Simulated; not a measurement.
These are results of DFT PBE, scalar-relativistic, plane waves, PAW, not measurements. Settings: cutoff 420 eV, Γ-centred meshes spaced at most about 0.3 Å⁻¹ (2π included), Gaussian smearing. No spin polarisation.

Temperature and zero-point effects are left out.

Compare these two cells of Sn3Se2S, each relaxed at this level.

A.

```cif
data_structure
_symmetry_space_group_name_H-M 'Cmcm'
_symmetry_Int_Tables_number 63
_cell_length_a 4.2326
_cell_length_b 11.9834
_cell_length_c 12.7281
_cell_angle_alpha 90.000
_cell_angle_beta 90.000
_cell_angle_gamma 90.000
_cell_volume 645.57
loop_
_atom_site_label
_atom_site_type_symbol
_atom_site_symmetry_multiplicity
_atom_site_Wyckoff_symbol
_atom_site_fract_x
_atom_site_fract_y
_atom_site_fract_z
_atom_site_occupancy
Sn1 Sn 8 f 0.50000 0.13213 0.90897 1
Sn2 Sn 4 c 0.50000 0.12428 0.25000 1
Se1 Se 8 f 0.50000 0.36044 0.91943 1
S1 S 4 c 0.50000 0.34122 0.25000 1
```

B.

```cif
data_structure
_symmetry_space_group_name_H-M 'P-3m1'
_symmetry_Int_Tables_number 164
_cell_length_a 4.2375
_cell_length_b 4.2375
_cell_length_c 10.3723
_cell_angle_alpha 90.000
_cell_angle_beta 90.000
_cell_angle_gamma 120.000
_cell_volume 161.30
loop_
_atom_site_label
_atom_site_type_symbol
_atom_site_symmetry_multiplicity
_atom_site_Wyckoff_symbol
_atom_site_fract_x
_atom_site_fract_y
_atom_site_fract_z
_atom_site_occupancy
Sn1 Sn 1 a 0.00000 0.00000 0.00000 1
Sn2 Sn 2 d 0.33333 0.66667 0.65773 1
Se1 Se 2 d 0.66667 0.33333 0.82891 1
S1 S 1 b 0.00000 0.00000 0.50000 1
```

Question: Which would you expect to be lower, and how large is the difference?

Answer: A is lower, by 5 meV/atom. A has space group Cmcm (No. 63), 26.9 Å³/atom and a gap of 0.26 eV on its mesh; B has Se and S ordered on rock salt sites, space group P-3m1 (No. 164), 26.9 Å³/atom and a gap of 0.41 eV. Counting S or Se atoms around Sn (for each partner element, those within 1.25 times its shortest distance or 1.15 times the sum of covalent radii, where it is the nearest in units of that sum or under 1.3), A has Sn 5 and B has Sn 6. In A, around Sn on a site of symmetry m lie 1 Se at 2.74 Å, 2 S at 2.95 Å and 2 Se at 3.04 Å; Se is surrounded by 1 Sn at 2.74 Å and 4 Sn at 3.03–3.04 Å; S has 1 Sn at 2.60 Å and 4 Sn at 2.95 Å; 1 more site not described. In B, around Sn on a site of symmetry -3m lie 6 Se at 3.02 Å; Se is surrounded by 6 Sn at 3.02 Å; S is surrounded by 6 Sn at 2.94 Å; 1 more site not described. Both come from invented guesses.

No dispersion correction is applied, so the spacing and binding between layers, chains or molecules are poorly described (Cmcm), and this can change margins and order among such cells. Kohn–Sham gaps at this level usually fall short of measured ones. Cells relaxed within their symmetry can be saddle points.
